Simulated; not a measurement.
# YS (CsCl-type structure)

Level of theory: DFT, r²SCAN, scalar-relativistic, no spin polarisation; plane waves to 500 eV with PAW datasets, Γ-centred 10×10×10 mesh, 0.05 eV Gaussian smearing. The datasets are the program's generated set soft_2.

```
Y S
1.0
     3.40531    0.00000    0.00000
     0.00000    3.40531    0.00000
     0.00000    0.00000    3.40531
Y S
1 1
Direct
  0.00000 0.00000 0.00000
  0.50000 0.50000 0.50000
```

This is a trial structure; measured cells of the compound in the Crystallography Open Database are in space group Fm-3m (rock salt).

Task: Which orbitals carry the states at the Fermi level, and how many states are there?

Result: Within 0.1 eV of it: Y 4d 93 % (shares among the projected shells). The density of states at the Fermi level is about 1.9 states/eV per cell, averaged over 0.3 eV.

Density of states (tetrahedra, averaged over 0.3 eV; states/eV per cell of 2 atoms; energy in eV from the Fermi level; projections on Löwdin-orthogonalised atomic orbitals, summed over sites):

| E | total | Y 4d | S 3p | Y 5s | S 3s | Y 4p |
| --- | --- | --- | --- | --- | --- | --- |
| -5.80 | 2.34 | 0.42 | 1.72 | 0.12 | 0.02 | 0.04 |
| -5.50 | 1.52 | 0.27 | 1.15 | 0.05 | 0.02 | 0.02 |
| -5.20 | 1.41 | 0.23 | 1.09 | 0.03 | 0.02 | 0.02 |
| -4.90 | 1.28 | 0.22 | 0.99 | 0.02 | 0.02 | 0.02 |
| -4.60 | 1.21 | 0.20 | 0.94 | 0.02 | 0.02 | 0.01 |
| -4.30 | 1.18 | 0.19 | 0.92 | 0.02 | 0.02 | 0.01 |
| -4.00 | 1.25 | 0.20 | 0.98 | 0.02 | 0.02 | 0.01 |
| -3.70 | 1.33 | 0.19 | 1.07 | 0.02 | 0.02 | 0.01 |
| -3.40 | 2.36 | 0.34 | 1.95 | 0.02 | 0.02 | 0.01 |
| -3.10 | 1.53 | 0.21 | 1.29 | 0.01 | 0.01 | 0.01 |
| -2.80 | 0.43 | 0.05 | 0.37 | 0.00 | 0.00 | 0.00 |
| -2.50 | 0.15 | 0.01 | 0.14 | 0.00 | 0.00 | 0.00 |
| -2.20 | 0.01 | 0.00 | 0.01 | 0.00 | 0.00 | 0.00 |
| -1.90 | 0.00 | 0.00 | 0.00 | 0.00 | 0.00 | 0.00 |
| -1.60 | 0.00 | 0.00 | 0.00 | 0.00 | 0.00 | 0.00 |
| -1.30 | 0.06 | 0.06 | 0.00 | 0.00 | 0.00 | 0.00 |
| -1.00 | 0.24 | 0.21 | 0.01 | 0.01 | 0.00 | 0.00 |
| -0.70 | 0.50 | 0.43 | 0.03 | 0.02 | 0.00 | 0.00 |
| -0.40 | 0.91 | 0.81 | 0.04 | 0.03 | 0.00 | 0.00 |
| -0.10 | 1.90 | 1.72 | 0.08 | 0.04 | 0.00 | 0.01 |
| 0.20 | 1.24 | 1.11 | 0.05 | 0.04 | 0.00 | 0.01 |
| 0.50 | 0.79 | 0.69 | 0.03 | 0.04 | 0.00 | 0.01 |
| 0.80 | 0.62 | 0.52 | 0.03 | 0.04 | 0.00 | 0.00 |
| 1.10 | 0.53 | 0.42 | 0.03 | 0.05 | 0.00 | 0.00 |
| 1.40 | 0.55 | 0.42 | 0.03 | 0.06 | 0.00 | 0.00 |
| 1.70 | 1.08 | 0.86 | 0.04 | 0.10 | 0.01 | 0.00 |
| 2.00 | 2.99 | 2.43 | 0.08 | 0.11 | 0.11 | 0.01 |
| 2.30 | 2.82 | 2.13 | 0.12 | 0.09 | 0.17 | 0.01 |
| 2.60 | 1.81 | 1.29 | 0.09 | 0.07 | 0.14 | 0.01 |
| 2.90 | 2.02 | 1.41 | 0.11 | 0.11 | 0.18 | 0.01 |
| 3.20 | 1.85 | 1.25 | 0.13 | 0.14 | 0.15 | 0.01 |
| 3.50 | 1.53 | 1.10 | 0.16 | 0.06 | 0.06 | 0.00 |
| 3.80 | 1.70 | 1.26 | 0.20 | 0.06 | 0.05 | 0.00 |
| 4.10 | 2.05 | 1.52 | 0.29 | 0.09 | 0.04 | 0.00 |
| 4.40 | 2.34 | 1.70 | 0.37 | 0.09 | 0.04 | 0.00 |
| 4.70 | 2.10 | 1.52 | 0.36 | 0.07 | 0.03 | 0.00 |
| 5.00 | 1.82 | 1.30 | 0.34 | 0.05 | 0.02 | 0.00 |

With 17 valence electrons in the calculation's cell and no magnetic order, the bands, two electrons each, can't all be full or empty: band theory demands a metal. (Only strong correlation, outside this picture, could make a Mott insulator of it.) A formal count (Y³⁺, S²⁻) leaves 1 electron a formula unit beyond the anions' closed shells. It goes into the bands above the anion p states, which fits the metal found.

Spin polarisation wasn't tried.

Cost: the r2SCAN single point behind this (2 atoms in its input) took 10 s of wall time on 2 threads of Arm Neoverse V2, with a peak memory of 0.4 GiB. Command: `dft run input.yaml --threads 2 --pin off --max-ram 2662MiB --backend cpu --events-out ev --progress --plain --runs-dir out`. The host was shared with other jobs. The program was a development build.
